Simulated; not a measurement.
# LiNbO3: Electric field gradients

The cell is a COD entry, its atoms then relaxed with PBE in this cell.

Space group R-3:H (No. 148); a = 5.2120, c = 14.3560 Å, γ = 120.00°.

```csv
site,Wyckoff,site symmetry,x,y,z
Li,6c,3.,0.0000,0.0000,0.6435
Nb,6c,3.,0.0000,0.0000,0.8560
O,18f,1,0.3615,0.9841,0.4223
```

One atom of each set is listed; the run and its k-mesh use a cell of 10 atoms with edges of 5.65, 5.65, 5.65 Å.

Level of theory: DFT, PBE, plane waves and PAW, with spin–orbit coupling, 420 eV cutoff, Γ-centred 7×7×7 k-points, Fermi–Dirac smearing 0.02 eV.

Conventions: |V_zz| ≥ |V_yy| ≥ |V_xx|, η = (V_xx − V_yy)/V_zz, C_Q = eQV_zz/h.

Li-7: I = 3/2, Q = -40.10 mb; ⁹³Nb: I = 9/2, Q = -320.0 mb; 17O: I = 5/2, Q = -25.58 mb. Quadrupole moments are those of Pyykkö's year-2017 table.

| site | atoms | first shell | V_zz (10²¹ V/m²) | η | C_Q (MHz) |
| --- | --- | --- | --- | --- | --- |
| Li | 2 | 6 O at 2.15–2.26 Å | 0.042 | 0.00 | -0.041 |
| Nb | 2 | 6 O at 1.89–2.14 Å | 7.57 | 0.00 | -58.5 |
| O | 6 | 2 Nb at 1.89–2.14 Å, 2 Li at 2.15–2.26 Å | 1.89 | 0.74 | -1.17 |

An axis of threefold or higher order runs through Li and Nb, so V_zz lies along it and η is zero.

Hardware: 4 threads of Intel Xeon Platinum 8488C (Sapphire Rapids) (x86_64; 16 cores open to the job, memory cap 8.0 GiB, no GPU), a shared host with a load of 0.4 a core. Wall time 32 s, CPU time 2 min, peak memory 1.5 GiB.
